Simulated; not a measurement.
An input:

```yaml
crystal:
  lattice:
    - [3.5953040729, 0.0, 0.0]
    - [-1.7976520364, 3.1136246614, 0.0]
    - [0.0, 0.0, 12.2973183201]
  atoms:
    - { symbol: Nd, position: [1.0, 0.0, 1.0], spin: 3.683 }
    - { symbol: Nd, position: [1.0, 0.0, 0.5], spin: 3.683 }
    - { symbol: Nd, position: [0.3333333333, 0.6666666667, 0.75], spin: -3.688 }
    - { symbol: Nd, position: [0.6666666667, 0.3333333333, 0.25], spin: -3.688 }
hamiltonian:
  xc: revpbe
  pseudopotentials:
    kind: paw
    paw:
      Nd: "pseudopotentials/Nd.paw"
basis:
  ecutwfc: 420
  fft_grid_basis: typed
kpoints:
  mp_grid: { grid: [13, 13, 4], shift: [0, 0, 0] }
magnetization:
  spin_polarized: true
scf:
  occupations: { method: fermi_dirac, width: 0.05 }
output:
  stress: true
```

Terminal output

```
band count auto-derived: 59 (N_el = 56.0; filled up to band 28; 43 by the electrons, moments and atoms)
Engine: dft, x86_64-unknown-linux-gnu
Pseudopotentials: kind: paw
Pseudopotential: Nd, paw, valence charge 14, recommended cutoff 420 eV (normal) 
Functional definition: revPBE
  parameter kappa = 1.245
  parameter beta = 0.06672455060314922
  exchange = pbe_x(kappa = kappa, mu = beta*pi^2/3)
  correlation = pbe_c(beta = beta)
Crystal: 4 atoms, lattice volume = 137.661 Å³
Basis set: ecut = 420 eV, 2645 PW (Γ)
Bands: 59, of which v1, the nominal top of the filled ones, is band 28 counted from 1 (27 counted from 0)
Symmetry: 24 space group operations
Space group: P63/mmc (ITA 194), of the structure as read, at distance tolerance 5.2e-5 Å
Magnetic group: BNS 194.263 (UNI 1493), of the structure as read, at distance tolerance 5.2e-5 Å
k-points: 63 of 676
Non-local potential: Nd, projectors of the file, l = 0: 3, l = 1: 2, l = 2: 2, l = 3: 3
PAW form: soft (Blöchl's): semilocal exchange-correlation on the pseudo side does not see the compensation charge
PAW frozen core: Nd, regenerated for the run's functional, and the local potential with it (the file was generated under x = pbe(κ = 0.804, μ = 0.2195149727645171), c = pbe(β = 0.06672455060314922))
PAW one-centre angular grid: Nd, 590 points (default); XC on 64 Gauss nodes
Initial density: superposition of atomic densities (chi_scale 0.1, normalization cell)
Starting moments: Σ|m| = 14.742 μB on 4 of 4 sites
Initial wavefunctions: pseudopotential atomic-orbital guess
Functional: x = revpbe(κ = 1.245, μ = 0.2195149727645171), c = pbe(β = 0.06672455060314922)
iter 1 solved again at ethr=2.61e-4 eV; its pass at ethr=3.10e-3 eV (dr2=1.46e-1 eV) is discarded
SCF iter   1: F=—  HF=-29347.753111 eV  |F-HF|=—  |Δ(HF+E_count)|=         —  Δρ=5.09e-2 (↑5.09e-2 ↓5.09e-2)  dr2=1.49e-1  dr2_m=3.22e0  M=-0.069 μB ∫|m|=14.284 μB  β_m=0.30  ethr=2.61e-4  ⟨swp⟩=3.0  Hψ=33578  notcnv=0
Mixer restart at iter 1: flushing history
spin=Collinear: Kerker preconditioning applied to the charge; magnetization (m = ρ↑ − ρ↓) channel mixes plain (no charge-response kernel on spin).
SCF iter   2: F=—  HF=-29349.188289 eV  |F-HF|=—  |Δ(HF+E_count)|=         —  Δρ=3.74e-2 (↑3.74e-2 ↓3.73e-2)  dr2=4.05e-2  dr2_m=1.74e0  M=-0.074 μB ∫|m|=14.462 μB  β_m=0.30  ethr=2.61e-4  ⟨swp⟩=2.0  Hψ=14868  notcnv=0
...
Magnetization: -0.0586 μB (27.9707 up, 28.0293 down)
Absolute magnetization: 15.4509 μB (∫|ρ↑−ρ↓|, with the PAW one-centre terms)
Spin contamination: 7.3651 ħ² per cell (⟨S²⟩ above its minimum at these occupations)
Per-site moments (μB) at R_I (Å): [(3.6105054459184474, 1.4830629300567082), (3.61050544591845, 1.4830629300567082), (-3.6308094978486767, 1.4830629300567082), (-3.630809497848676, 1.4830629300567082)]
Free energy (F): -29352.545694 eV
Harris-Foulkes:  -29352.545694 eV  (|F-HF|=6.98e-8)
Internal energy: -29352.453424 eV  (E = F + TS)
E sigma→0 (E₀):  -29352.499559 eV
Entropy (-TS):   -0.092270 eV (-23.067 meV/atom)
Fermi energy:    12.008753 eV
--- Per-component energies (eV) ---
  E_band       = -65.058237
  E_kinetic    = 1428.202885
  E_local      = -3048.815106  (includes V_loc(G=0)·N_el)
  E_nonlocal   = 213.537349
  E_hartree    = 1209.352754
  E_xc         = -891.607802
  E_vxc        = -960.097410  (∫ρ·V_xc dr)
  E_paw        = -23252.274701  (= ΣΔE_a)
  E_vpaw       = -116.587750  (= ΣTr[D̂ρ^β])
  E_aug_tail   = -0.000000  (compensation charges beyond the density's cutoff)
  E_ewald      = -5010.561631
  E_core_change = -0.287172  (= ΣΔE_core)
  E_smearing   = -0.092270  (= −TS)
  E_closure    = 0.000000  (closes the sum)
  Σ components = -29352.545694   (vs F -29352.545694, Δ=0.00e0)
--- Stress (GPa, compression-positive) ---
        1.804997      -0.000000      -0.000000
       -0.000000       1.804997       0.000000
        0.000000       0.000000       1.723446
  P = ⅓ Tr σ = 1.7778 GPa (17.778 kbar)
--- Band table (eV; the first three rows and the last of 154) ---
  k-point 0 ↑: bands = ["-25.3263", "-25.3245", "-23.7036", "-23.7007", "-6.7940", "-6.6155", "-6.0811", "-6.0811", "-6.0788", "-6.0788", "-5.3859", "-5.1482", "-4.7650", "-4.7650", "-4.7616", "-4.7616", "8.3300", "9.3730", "10.1506", "10.4592", "11.5692", "11.5692", "11.5749", "11.5780", "11.5816", "11.5816", "11.6624", "11.7742", "12.5299", "12.5474", "12.6156", "12.6156", "12.6379", "12.6379", "12.7557", "13.4020", "13.5697", "13.6839", "13.6839", "13.7278", "13.7278", "13.7808", "13.8364", "13.9678", "14.0405", "14.0405", "14.0664", "14.0664", "14.2393", "14.3867", "14.4603", "14.4603", "14.7421", "14.7421", "14.8338", "14.8361", "14.8544", "14.8544", "14.8665"]
  k-point 1 ↑: bands = ["-25.3260", "-25.3248", "-23.7032", "-23.7012", "-6.7710", "-6.6455", "-6.0808", "-6.0808", "-6.0791", "-6.0791", "-5.3473", "-5.1799", "-4.7645", "-4.7645", "-4.7621", "-4.7621", "8.4361", "9.1278", "10.2845", "10.4542", "11.5710", "11.5710", "11.5756", "11.5776", "11.5798", "11.5798", "11.6849", "11.7631", "12.5306", "12.5447", "12.6187", "12.6187", "12.6344", "12.6344", "12.8867", "13.4657", "13.4680", "13.6902", "13.6902", "13.7208", "13.7208", "13.7665", "13.8381", "13.9212", "14.0485", "14.0485", "14.0719", "14.0719", "14.2420", "14.3236", "14.4937", "14.4937", "14.7304", "14.7304", "14.7845", "14.7845", "14.8299", "14.8342", "14.8605"]
  k-point 2 ↑: bands = ["-25.3254", "-25.3254", "-23.7022", "-23.7022", "-6.7117", "-6.7117", "-6.0800", "-6.0800", "-6.0800", "-6.0800", "-5.2602", "-5.2602", "-4.7633", "-4.7633", "-4.7633", "-4.7633", "8.7308", "8.7308", "10.4146", "10.4146", "11.5753", "11.5753", "11.5753", "11.5753", "11.5767", "11.5767", "11.7299", "11.7299", "12.5375", "12.5375", "12.6263", "12.6263", "12.6263", "12.6263", "13.1926", "13.1926", "13.6394", "13.6394", "13.7052", "13.7052", "13.7052", "13.7052", "13.8508", "13.8508", "14.0667", "14.0667", "14.0667", "14.0667", "14.2589", "14.2589", "14.5981", "14.5981", "14.5981", "14.5981", "14.8113", "14.8113", "14.8113", "14.8113", "14.8300"]
  k-point 76 ↓: bands = ["-25.1861", "-25.1861", "-23.5915", "-23.5914", "-6.8828", "-6.8610", "-6.7226", "-6.7122", "-6.4575", "-6.4438", "-5.5895", "-5.5531", "-5.4303", "-5.4119", "-5.1958", "-5.1508", "11.1610", "11.1877", "11.2958", "11.4441", "11.5403", "11.5561", "11.7081", "11.7123", "11.8119", "11.8643", "12.0099", "12.1070", "12.1114", "12.2439", "12.3375", "12.3561", "12.4869", "12.5202", "12.5720", "12.6340", "12.7652", "12.7660", "13.1124", "13.2031", "13.5484", "13.7893", "13.9183", "13.9283", "13.9490", "13.9576", "14.0507", "14.0630", "14.4396", "14.4458", "14.6412", "14.6418", "14.6738", "14.7213", "14.7218", "14.7371", "15.0984", "15.2156", "16.1672"]
```

The f occupation was not exhaustively searched.

Cost: the revPBE equation of state behind this (4 atoms in its input) took 6.9 min of wall time on 4 threads (processor not recorded). The program was a development build.
